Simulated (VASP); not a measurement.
# From VASP inputs to the unnamed code: CdI₂ (1T (CdI2) bulk)

INCAR

```
NSW = 0
ISIF = 2
GGA = PE
LWAVE = .FALSE.
IBRION = -1
ISMEAR = -1
NELM = 120
LREAL = .FALSE.
EDIFF = 1E-7
LASPH = .TRUE.
LELF = .TRUE.
LCHARG = .TRUE.
ENCUT = 520
PREC = Accurate
SIGMA = 0.02
NBANDS = 20
```

KPOINTS

```
KPOINTS created by Atomic Simulation Environment
0
Gamma
12 12 4
0 0 0
```

KPOINTS_OPT

```
special points
8
Reciprocal
0.0000000000 0.0000000000 0.0000000000 1
0.5000000000 0.0000000000 0.0000000000 1
0.3333333333 0.3333333333 0.0000000000 1
0.0000000000 0.0000000000 0.5000000000 1
0.5000000000 0.0000000000 0.5000000000 1
0.3333333333 0.3333333333 0.5000000000 1
0.0000000000 0.0833333333 -0.2500000000 1
0.5000000000 0.0000000000 0.4000000000 1
```

POSCAR

```
Cd I
 1.0000000000000000
     4.2470087314419436   -0.0000000000000000   -0.0000000000000000
    -2.1235043657209718    3.6780174515230462   -0.0000000000000000
    -0.0000000000000000   -0.0000000000000000    6.8950252109859944
 Cd  I
   1   2
Cartesian
  0.0000000000000000  0.0000000000000000 -0.0000000000000000
  0.0000000000000000  2.4520116343486968  1.7195742792296835
  2.1235043657209713  1.2260058171743484  5.1754509317563109
```

VASP ran with the recommended PBE PAW datasets (26 valence electrons in the cell).

Problem. Translate these files to an unnamed-code input.

Solution. 

```yaml
crystal:
  lattice:
    - [4.2470087314, 0.0, 0.0]
    - [-2.1235043657, 3.6780174515, 0.0]
    - [0.0, 0.0, 6.895025211]
  atoms:
    - { symbol: Cd, position: [0.0, 0.0, 0.0] }
    - { symbol: I, position: [0.3333333333, 0.6666666667, 0.2493934723] }
    - { symbol: I, position: [0.6666666667, 0.3333333333, 0.7506065277] }
kpoints:
  mp_grid: { grid: [12, 12, 4] }
  band_path:
    path:
      - [[0.0, 0.0, 0.0], [0.5, 0.0, 0.0], [0.3333333333, 0.3333333333, 0.0], [0.0, 0.0, 0.0], [0.0, 0.0, 0.5], [0.5, 0.0, 0.5], [0.3333333333, 0.3333333333, 0.5], [0.0, 0.0, 0.5]]
      - [[0.5, 0.0, 0.5], [0.5, 0.0, 0.0]]
      - [[0.3333333333, 0.3333333333, 0.0], [0.3333333333, 0.3333333333, 0.5]]
    npoints: 10
hamiltonian:
  xc: pbe
scf:
  occupations: { method: fermi_dirac, width: 0.02 }
  n_extra_bands: 4
output:
  forces: true
  stress: true
  eigenvalues: true
```

Other inputs would serve too.

```csv
,VASP,unnamed code
gap between bands v and c,2.35 eV,2.36 eV
least direct gap,2.61 eV,2.62 eV
pressure,1.7 GPa,1.6 GPa
largest force,0.09 eV/Å,0.07 eV/Å
```

The two codes use different PAW datasets and cutoffs. VASP's cell holds 26 valence electrons and the unnamed code's 54. The unnamed code's stress includes a Pulay correction; VASP's doesn't. The unnamed code solved a whole band path, VASP its corner points and band edges.

The PBE single point behind this (3 atoms in its input) took 2.4 min of wall time on one MPI rank of Intel Xeon Platinum 8488C. Command: `mpirun -np 1 vasp_std`. The host was shared with other jobs.
